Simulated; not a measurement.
The calculation used an electronic-structure code, DFT PBE, scalar-relativistic, plane waves, PAW. Settings: cutoff 420 eV, Γ-centred meshes spaced at most about 0.3 Å⁻¹, and about 0.25 Å⁻¹ or finer for metals (2π included), Gaussian smearing. No spin polarisation in the final relaxations.

These are static total energies at zero pressure.

Two relaxed structures of SiGe₂N:

A.

```yaml
crystal:
  lattice:
    - [4.93723, 0.00000, 0.00000]
    - [-2.46861, 4.27577, 0.00000]
    - [0.00000, 0.00000, 3.34908]
  atoms:
    - { symbol: Si, position: [0.00000, 0.00000, 0.50000] }
    - { symbol: Ge, position: [0.66667, 0.33333, 0.00000] }
    - { symbol: Ge, position: [0.33333, 0.66667, 0.00000] }
    - { symbol: N, position: [0.00000, 0.00000, 0.00000] }
```

B.

```yaml
crystal:
  lattice:
    - [4.81811, 0.00000, 0.00000]
    - [0.00000, 4.81811, 0.00000]
    - [0.00000, 0.00000, 2.63009]
  atoms:
    - { symbol: Si, position: [0.00000, 0.00000, 0.00000] }
    - { symbol: Ge, position: [0.50000, 0.00000, 0.00000] }
    - { symbol: Ge, position: [0.00000, 0.50000, 0.00000] }
    - { symbol: N, position: [0.50000, 0.50000, 0.50000] }
```

**Question.** Which form is favoured at zero pressure, and by what margin per atom?

**Answer.** A is lower, by 0.34 eV/atom. A has space group P6/mmm (No. 191), 17.7 Å³/atom and no gap on its mesh; B has space group P4/mmm (No. 123), 15.3 Å³/atom and no gap. Counting Ge or Si atoms around N (for each partner element, those within 1.25 times its shortest distance or 1.15 times the sum of covalent radii, where it is the nearest in units of that sum or under 1.3; the shortest distance is added where it is long for a bond), A has N 2 and B has N 8 from 2.7 Å. B holds Ge–Ge chains (shortest 2.63 Å); in A the shortest Ge–Ge distance is 2.85 Å, near bonding range too. Even the lower one lies +0.78 eV/atom against the reference forms of the elements (uncorrected), so neither is stable at this level. In A, Si has 2 N at 1.67 Å and 12 Ge at 3.31 Å; Ge is surrounded by 3 N at 2.85 Å, 3 Ge at 2.85 Å, 6 Si at 3.31 Å and 2 Ge at 3.35 Å; around N lie 2 Si at 1.67 Å and 6 Ge at 2.85 Å. In B, Si has 4 Ge at 2.41 Å and 2 Si at 2.63 Å; around Ge lie 2 Si at 2.41 Å, 2 Ge at 2.63 Å and 4 N at 2.74 Å; N has 2 N at 2.63 Å and 8 Ge at 2.74 Å (long contacts). Both come from invented guesses. A third cell relaxed alike, in Pm, lies 0.41 eV/atom below the lower of the two.

No dispersion correction is applied, so the spacing and binding between layers, chains or molecules are poorly described (P6/mmm), and this can change margins and order among such cells. In P6/mmm, P4/mmm an odd number of electrons in the primitive cell allows no gap without spin; a larger cell or a magnetic state could open one. A magnetic state wasn't ruled out in cells without spin, among them P6/mmm, P4/mmm. Cells relaxed within their symmetry can be saddle points.

Run times: 3 of the runs behind this (PBE cell relaxation; inputs of 4 to 8 atoms) needed 38 s to 8 min of wall time each, on one thread of Intel Xeon 6975P-C (Granite Rapids). Launch command: `dft run input.yaml --threads 1 --pin off --max-ram 2560MiB --backend cpu --events-out ev --progress --plain --runs-dir out`. The hosts were shared, and the program was a development build.
